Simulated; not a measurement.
# Ionic part of the dielectric constant of MgBeNCl, mode by mode

Method: DFT PBEsol, scalar-relativistic, plane waves, PAW. Plane waves to 420 eV; Γ-centred k mesh 9×9×9; fixed occupations. No spin polarisation. Phonons by linear response, acoustic sum rule imposed.

Symmetry: R3m, No. 160, trigonal system. The conventional cell has a = 3.043 Å, b = 3.043 Å, c = 18.180 Å, α = 90.00°, β = 90.00°, γ = 120.00°. Around Mg (site symmetry 3m) lie 3 N at 2.22 Å and 3 Cl at 2.42 Å and 3 Be at 2.50 Å. Around Be (site symmetry 3m) lie 3 N at 1.81 Å. Around N (site symmetry 3m) lie 3 Be at 1.81 Å. Around Cl (site symmetry 3m) lie 3 Mg at 2.42 Å.

This structure is a trial: an element of a database structure was replaced and the cell relaxed, so another structure or a mixture of phases may lie lower. The crystal is built of layers and no dispersion correction was added, so the binding between them is poorly described, and with it their spacing and whatever depends on it.

The primitive cell has V = 48.61 Å³ and ε∞,xx = 4.375. Each polar mode adds Δε = (4.92064×10⁷/V)·S/ν² along x, with S its oscillator strength in e²/amu, ν in cm⁻¹ and V in Å³.

**Question.** From these modes, find each Δε and ε0,xx.
```csv
ν (cm⁻¹),S_xx (e²/amu)
169.8,0.02208
317.6,0.1881
545.8,0.9746
```

**Answer.**
```json
{"ν (cm⁻¹)": "169.8", "Δε": "0.78"}
{"ν (cm⁻¹)": "317.6", "Δε": "1.89"}
{"ν (cm⁻¹)": "545.8", "Δε": "3.31"}
```

The sum is 5.976, so ε0,xx = 10.35; the run's tensor has 10.35.

**Question.** Where do the longitudinal modes lie for a wave vector along x?

**Answer.** At 176, 347, 742 cm⁻¹. The Lyddane–Sachs–Teller product Π(ν_LO/ν_TO)² = 2.37 matches ε0/ε∞ = 2.37.

Timing: the PBEsol phonon run behind this took 12 min of wall time on one thread (processor not recorded). The program was a development build.
